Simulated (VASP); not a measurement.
# Al₂O₃: layer in an electric field

Al₂O₃, sheet, 10 atoms in the cell. PBE; PAW potentials Al, O (PBE set).

Vacuum (Å): 10; k-point spacing in the plane (1/Å): 0.25; In-plane mesh in multiples of three: yes; Starting cell: layer relaxed first with the same functional; Layers: 2; Field step (eV/Å): 0.1.

## Input

INCAR.step1:
```
PREC = Accurate
ENCUT = 525
EDIFF = 1E-7
ISMEAR = 0
SIGMA = 0.02
LREAL = False
LASPH = True
ALGO = Normal
NELM = 150
LWAVE = False
LCHARG = False
GGA = PE
KPAR = 4
LDIPOL = True
IDIPOL = 3
DIPOL = 0.5 0.5 0.5
AMIN = 0.01
EFIELD = -0.4
```

INCAR.step2, as INCAR.step1 but for:
```
- EFIELD = -0.4
+ EFIELD = -0.2
```

INCAR.step3 changes the same tag again: EFIELD = -0.1.

INCAR.step4, as INCAR.step3 but for:
```
- EFIELD = -0.1
```

INCAR.step5 to INCAR.step7 change the same tag again: EFIELD = 0.1, 0.2, 0.4.

KPOINTS:
```
Automatic mesh
0
Gamma
  12 12 1
  0 0 0
```

POSCAR:
```
Al2O3
1.0
    3.0135365826      0.0000000000      0.0000000000
   -1.5067682913      2.6097992358      0.0000000000
    0.0000000000      0.0000000000     22.0976042160
Al O
4 6
Direct
    0.0000000000      0.0000000000      0.4050982166
    0.0000000000      0.0000000000      0.2530976021
    0.3333333333      0.6666666667      0.7469023792
    0.3333333333      0.6666666667      0.5949017647
    0.0000000000      0.0000000000      0.3290979094
    0.3333333333      0.6666666667      0.4319269645
    0.6666666667      0.3333333333      0.2262688729
    0.3333333333      0.6666666667      0.6709020720
    0.6666666666      1.3333333334      0.7737311271
    1.0000000000      1.0000000000      0.5680730355
```

Commands (each step's output is kept before the next begins):
```
cat potpaw_PBE.64/Al/POTCAR potpaw_PBE.64/O/POTCAR > POTCAR
cp INCAR.step1 INCAR
mpirun -np 4 vasp_std > vasp.out
rm WAVECAR CHG
cp INCAR.step2 INCAR
mpirun -np 4 vasp_std > vasp.out
rm WAVECAR CHG
cp INCAR.step3 INCAR
mpirun -np 4 vasp_std > vasp.out
rm WAVECAR CHG
cp INCAR.step4 INCAR
mpirun -np 4 vasp_std > vasp.out
rm WAVECAR CHG
cp INCAR.step5 INCAR
mpirun -np 4 vasp_std > vasp.out
rm WAVECAR CHG
cp INCAR.step6 INCAR
mpirun -np 4 vasp_std > vasp.out
rm WAVECAR CHG
cp INCAR.step7 INCAR
mpirun -np 4 vasp_std > vasp.out
```

## Result

- Polarisability along the normal (Å³ per cell): 5.96
- 4 pi alpha over area (Å): 9.52

Field series:

| EFIELD (eV/Å) | dipole along z (e Å, as printed) | gap on the mesh (eV) |
|---|---|---|
| -0.400 | -0.1662 | 1.407 |
| -0.200 | -0.0830 | 2.029 |
| -0.100 | -0.0414 | 2.292 |
| 0.000 | 0.0000 | 2.483 |
| 0.100 | 0.0414 | 2.292 |
| 0.200 | 0.0830 | 2.029 |
| 0.400 | 0.1662 | 1.407 |

Limits: In strong fields electrons can gather in the vacuum; the last points may hold such a state; the ions are held, so this is the electronic part of the response; the two layers are stacked at a typed spacing and shift, which needn't be a natural stacking, and only the single layer was relaxed.

VASP 6.6.1 took 697 s on 4 cores (Intel Xeon Platinum 8375C @ 2.90GHz (Ice Lake)), a shared host.
